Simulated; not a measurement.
# Energy, volume and coordination in Hf3GeW

These are results of DFT PBE, scalar-relativistic, plane waves, PAW, not measurements. Settings: cutoff 420 eV, Γ-centred meshes spaced at most about 0.3 Å⁻¹, and about 0.25 Å⁻¹ or finer for metals (2π included), Gaussian smearing. No spin polarisation.

Temperature and zero-point effects are left out. Rows are sorted by volume; energies count from the lowest form computed. Coordination counts Hf or W atoms around Ge (for each partner element, those within 1.25 times its shortest distance or 1.15 times the sum of covalent radii, where it is the nearest in units of that sum or under 1.3; a plus sign parts groups by distance over the sum of covalent radii; the shortest distance is added where it exceeds 1.18 times the sum of covalent radii).

```tsv
row	form	source	atoms	coordination	V (Å³/atom)	gap on mesh (eV)	ΔE (meV/atom)
1	P-6m2	invented	5	Ge 8	22.2	0	0
2	antiperovskite type, Pm-3m	invented	5	Ge 6	23.0	0	?
3	P4/mbm	invented	10	Ge 4+4	23.8	0	260
4	antiperovskite type, Pm-3m	invented	5	Ge 12 from 3.6 Å	25.8	0	634
5	P6/mmm	invented	5	Ge 2+12	27.9	0	649
```

The cell of row 2:

```xyz
5
Lattice="4.8637 0.0000 0.0000 0.0000 4.8637 0.0000 0.0000 0.0000 4.8637" Properties=species:S:1:pos:R:3 pbc="T T T"
Hf    2.4319    2.4319    0.0000
Hf    0.0000    2.4319    2.4319
Hf    2.4319    0.0000    2.4319
Ge    2.4319    2.4319    2.4319
W     0.0000    0.0000    0.0000
```

Q: How far above the lowest form does the open row lie?

A: 0.52 eV/atom, which puts it above row 3 and below row 4. Counting Hf or W atoms around Ge, row 2 has Ge 6 and the lowest form (row 1) has Ge 8.

An observed structure of this formula, if there is one, may be missing.

Spin–orbit coupling, which can matter for Hf and W, is left out. Cells relaxed within their symmetry can be saddle points. Some candidate types were left out of the draw beforehand, so a known form may be missing.
